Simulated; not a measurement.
**CmSi in the FeB-type structure**

Method: PBE, scalar-relativistic; collinear spin; PAW, 420 eV, Γ-centred 4×8×6 mesh, 0.05 eV Gaussian smearing; PAW files: the program's generated set soft_2.

```
Cm Si
1.0
     8.02822    0.00000    0.00000
     0.00000    3.92206    0.00000
     0.00000    0.00000    5.78407
Cm Si
4 4
Direct
  0.82019 0.25000 0.11545
  0.32019 0.25000 0.38455
  0.17981 0.75000 0.88455
  0.67981 0.75000 0.61545
  0.96537 0.25000 0.62346
  0.46537 0.25000 0.87654
  0.03463 0.75000 0.37654
  0.53463 0.75000 0.12346
```

The compound is reported in the structure type of the start.

Magnetic state: ferromagnetic, site spin moments Cm 6.80 μB.

The run above is the reference. The same cell was run again with other input settings; several of them aren't fit for production, so the rows show the settings' effect and aren't properties of the material.

| keys changed | outcome | ΔE (meV/atom) | P (GPa) | gap on the mesh (eV) | cell moment (μB) | largest force component (eV/Å) | SCF iterations | rough core-seconds | new warnings |
| --- | --- | --- | --- | --- | --- | --- | --- | --- | --- |
| none (reference) | converged | 0.0 | -0.9 | metal | 29.23 | 0.010 | – | – | – |
| scf.initial_density.chi_scale: 0.1; hamiltonian.xc: "pbe" → "r2scan" | converged | – | -0.7 | metal | 30.34 | 0.220 | 15 | 240 | cutoff below recommended |
| crystal.symmetry: {"detect": false}; scf.occupations.method: "gaussian" → "cold"; scf.occupations.width: 0.05 → 0.005 | converged | 0.0 | -1.0 | metal | 29.17 | 0.016 | 12 | 400 | – |

ΔE is the energy with the smearing extrapolated to zero. It is left out where the change alters the Hamiltonian or the spin treatment. The varied runs start from atomic densities (corrected by the program's trained start where that serves), with the default search for lower states unless a row changes it, while the reference went on from a saved state, so a magnet may end in another state whatever the setting.

(1) What happens with these changes: basis.ecutwfc: 420 → "700 eV"; scf.occupations.method: "gaussian" → "fermi_dirac"; scf.occupations.width: 0.05 → 0.001?

Answer:

(1) outcome converged, ΔE (meV/atom) -2.5, P (GPa) -1.0, gap on the mesh (eV) metal, cell moment (μB) 29.17, largest force component (eV/Å) 0.016, SCF iterations 10, rough core-seconds 230.

3 further runs (cut off, refused for memory, with changed atoms or starts, or in doubt) are left out.

At this volume the pressure is -0.95 GPa; it isn't quite the equilibrium of this level of theory.

Of the reference: Without a U the 5f levels of Cm lie too near the Fermi level, so their share of the states there, and what hangs on it, is overstated. Scalar-relativistic only: spin–orbit splittings of the heavy atoms' levels are missing. The run wasn't fully tested for a lower electronic state. Site moments are of spin, integrated over atomic spheres.

Hardware used for the timed runs behind this: 4 threads of Arm Neoverse V2. The hosts were shared, and the program was a development build.
